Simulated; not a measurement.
BaO, CsCl type, relaxed with r2SCAN: the symmetry is Pm-3m (No. 221, cubic); a = 3.319 Å in the conventional setting, 18.28 Å³ an atom. Around Ba lie 8 O at 2.87 Å; around O lie 8 Ba at 2.87 Å. The primitive cell holds 2 atoms in 36.56 Å³. Note: simulated data, non-magnetic, for a generated structure that need not be the stable one.

Computed values: PBE gives a gap of 1.86 eV and PBE0 (25 % exact exchange) 3.91 eV; one over PBE's mean ε∞ is 0.190. Without spin-orbit coupling PBE's valence top is a threefold level at Γ and the gap is 1.858 eV; with it the level splits into four states above two, Δ₀ = 0.176 eV apart. HSE06+SOC (4×4×4) gives a least gap of 3.11 eV, direct. r2SCAN's ε∞ is 4.78.

**What is the density?** The cell holds 1 Ba, 1 O: M = 1×137.327 + 1×15.999 = 153.33 u in V = 36.56 Å³. ρ = 1.66054 × M/V = 1.66054 × 153.33/36.56 = 6.964 g/cm³, for the static r2SCAN lattice.

**Taking the gap as linear in the share of unscreened exchange, estimate the gap of the hybrid whose share is 1/ε∞.** The slope is (3.91 − 1.86)/0.25 = 8.20 eV per unit share, so E_g ≈ 1.86 + 8.20 × 0.190 = 3.42 eV. The run with that share gives 3.41 eV (6×6×6 mesh), -0.01 eV from the straight line.

**If the centre of gravity stays and the conduction band doesn't move, what gap follows with spin-orbit coupling?** The fourfold level rises by Δ₀/3 = 0.059 eV and the twofold one falls by 2Δ₀/3, so E_g ≈ 1.858 − 0.059 = 1.799 eV. The PBE+SOC run gives 1.803 eV, +0.003 eV from the estimate.

**At what wavelength does absorption set in by HSE06+SOC, excitons left aside?** λ = 1239.84 eV nm/E: 399 nm for the least gap.

**What refractive index and reflectivity at normal incidence follow, below the gap and above the phonons?** n = √4.78 = 2.186; R = ((n − 1)/(n + 1))² = (1.186/3.186)² = 13.9 % a face.

Only the levels marked +SOC include spin-orbit coupling.

The meshes of the hybrids are coarse, so their gaps aren't converged to the digits shown.

Run times: 10 timed runs behind this (inputs of 2 atoms) took 4.6 s to 4.3 min of wall time each (median 25 s), on 2 threads (processor not recorded). Among them: PBE band structure, 4.6 s; PBE relaxation, 20 s; r2SCAN relaxation, 24 s; PBE0 single point, 4.3 min. Launch command: `dft run input.yaml --threads 2 --pin off --max-ram 2211MiB --backend cpu --events-out ev --progress --plain --runs-dir out`. This isn't a like-for-like benchmark. The program was a development build.
